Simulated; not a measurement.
Cu Kα1 powder pattern (kinematic, no thermal factors).
```json
{"2θ (°)": "13.44", "relative intensity": "5"}
{"2θ (°)": "17.70", "relative intensity": "30"}
{"2θ (°)": "22.29", "relative intensity": "3"}
{"2θ (°)": "23.39", "relative intensity": "1"}
{"2θ (°)": "27.07", "relative intensity": "6"}
{"2θ (°)": "29.48", "relative intensity": "2"}
{"2θ (°)": "32.53", "relative intensity": "100"}
{"2θ (°)": "40.45", "relative intensity": "1"}
{"2θ (°)": "45.48", "relative intensity": "46"}
{"2θ (°)": "47.83", "relative intensity": "38"}
{"2θ (°)": "51.39", "relative intensity": "11"}
{"2θ (°)": "54.96", "relative intensity": "2"}
{"2θ (°)": "59.03", "relative intensity": "17"}
{"2θ (°)": "62.31", "relative intensity": "13"}
{"2θ (°)": "68.12", "relative intensity": "14"}
{"2θ (°)": "75.78", "relative intensity": "5"}
{"2θ (°)": "75.93", "relative intensity": "3"}
{"2θ (°)": "79.29", "relative intensity": "15"}
{"2θ (°)": "82.18", "relative intensity": "6"}
{"2θ (°)": "87.48", "relative intensity": "14"}
{"2θ (°)": "89.19", "relative intensity": "6"}
```

The pattern is computed from a structure relaxed with the program, DFT PBE, scalar-relativistic, plane waves, PAW. No spin polarisation. Its elements are Pd, Pt, Se.

**Question.** Give the structure.

**Answer.** Pd3PtSe8.
Space group P-3m1 (No. 164). a = 7.601 Å, b = 7.601 Å, c = 5.008 Å, α = 90.00°, β = 90.00°, γ = 120.00°
| atom | site | symmetry | x | y | z |
| --- | --- | --- | --- | --- | --- |
| Pd | 3e | .2/m. | 0.5000 | 0.0000 | 0.0000 |
| Pt | 1a | -3m. | 0.0000 | 0.0000 | 0.0000 |
| Se | 6i | .m. | 0.8351 | 0.1649 | 0.7404 |
| Se | 2d | 3m. | 0.3333 | 0.6667 | 0.7487 |

A pattern alone doesn't exclude other cells with like lines; this is the one computed.

The structure comes from a generated guess; another structure or a mixture of phases may lie lower. No dispersion correction is applied, so the spacing between layers, chains or molecules is poorly fixed.

Wall times with 12 atoms in the input, where recorded: PBE cell relaxation, 6.6 min; PBE single point, 7 min. They ran on one thread of AMD EPYC (Zen 3). Launch command: `dft run input.yaml --threads 1 --pin off --max-ram 2560MiB --backend cpu --events-out ev --progress --plain --runs-dir out`. The times give a sense of scale, and aren't a controlled comparison. The hosts were shared with other jobs. The program was a development build.
